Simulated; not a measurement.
**Equation of state of tungsten, hcp**

Level of theory: DFT, RPBE, plane waves (420 eV) with PAW, scalar-relativistic. (PAW data from PBE, frozen cores regenerated.)

The cell is scaled uniformly from the relaxed one, with fractional coordinates and shape fixed. Energies are extrapolated to zero smearing, pressures are those at the given smearing. Magnetic state: spin not included.

```csv
V (Å³/atom),E − E₀ (meV/atom),P (GPa)
14.735,250.7,44.77
15.405,103.2,26.74
16.075,23.8,12.04
16.745,0.0,0.03
17.414,21.5,-9.77
18.084,80.1,-17.75
18.754,168.9,-24.23
```

Task: Fit a third-order Birch-Murnaghan equation.

Result: V₀ = 16.74 Å³/atom, B₀ = 270 GPa, B₀′ = 4.0.

Run times: 7 timed runs behind this (RPBE equation of state; inputs of 2 atoms) took 1.3 to 2.2 s of wall time each (median 1.5 s), on 2 threads (processor not recorded). The program was a development build.
